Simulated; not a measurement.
All numbers below come from an electronic-structure code, DFT PBE, scalar-relativistic, plane waves, PAW. Cutoff 420 eV, Γ-centred meshes of about 0.25 Å⁻¹ or finer for metals and 0.3 Å⁻¹ for insulators (2π included), Gaussian smearing. These runs have no spin polarisation.

These are static total energies at zero pressure.

Two relaxed structures of CoH4:

1.

Space group P4/mmm (No. 123). a = 4.926 Å, b = 4.926 Å, c = 2.273 Å, α = 90.00°, β = 90.00°, γ = 90.00°
| atom | site | symmetry | x | y | z |
| --- | --- | --- | --- | --- | --- |
| Co | 1d | 4/mmm | 0.5000 | 0.5000 | 0.5000 |
| H | 4j | m.2m | 0.6682 | 0.6682 | 0.0000 |

2.

Space group P4/mmm (No. 123). a = 2.550 Å, b = 2.550 Å, c = 5.392 Å, α = 90.00°, β = 90.00°, γ = 90.00°
```json
{"atom": "Co", "site": "1a", "symmetry": "4/mmm", "x": "0.0000", "y": "0.0000", "z": "0.0000"}
{"atom": "H", "site": "4i", "symmetry": "2mm.", "x": "0.5000", "y": "0.0000", "z": "0.8130"}
```

Question: Which would you expect to be lower, and how large is the difference?

Answer: Cell 2 is lower, by 127 meV/atom. Cell 1 has space group P4/mmm (No. 123), 11.0 Å³/atom and no gap on its mesh; cell 2 has space group P4/mmm (No. 123), 7.0 Å³/atom and no gap. Even the lower one lies +0.16 eV/atom against the reference forms of the elements (uncorrected), so neither is stable at this level. In cell 1, Co has 8 H at 1.63 Å and 2 Co at 2.27 Å; around H lie 2 Co at 1.63 Å and 2 H at 1.66 Å. In cell 2, around Co lie 8 H at 1.63 Å; H has 2 Co at 1.63 Å, 4 H at 1.80 Å and 1 H at 2.02 Å. Both come from trial cells of a structure search, whose lowest cell (P3m1, 9.0 Å³/atom) lies 76 meV/atom below the lower of the two.

Weakly bound directions are ill-defined at this level, which has no dispersion term (P4/mmm at 11.0 Å³/atom, P4/mmm at 7.0 Å³/atom), and this can change margins and order among such cells. With hydrogen, zero-point motion can shift such differences by 10 meV/atom or more. A magnetic state wasn't ruled out in cells without spin, among them P4/mmm at 11.0 Å³/atom. Trial moments fell under 0.15 μB along the way in P4/mmm; another start might hold them. With atoms moved at random, cell 2 came back. Cell 1 had no clear such test and can be a saddle point. Some structure types and database cells were kept out of the candidates from the start, so a known form may be missing.

Run times: 5 of the runs behind this (inputs of 5 atoms; 1 unconverged or failed) lasted 18 s to 3 min of wall time each (median 58 s), on one thread of Arm Neoverse V1. Launch command: `dft run input.yaml --threads 1 --pin off --max-ram 2560MiB --backend cpu --events-out ev --progress --plain --runs-dir out`. The hosts were shared with other jobs. The program was a development build.
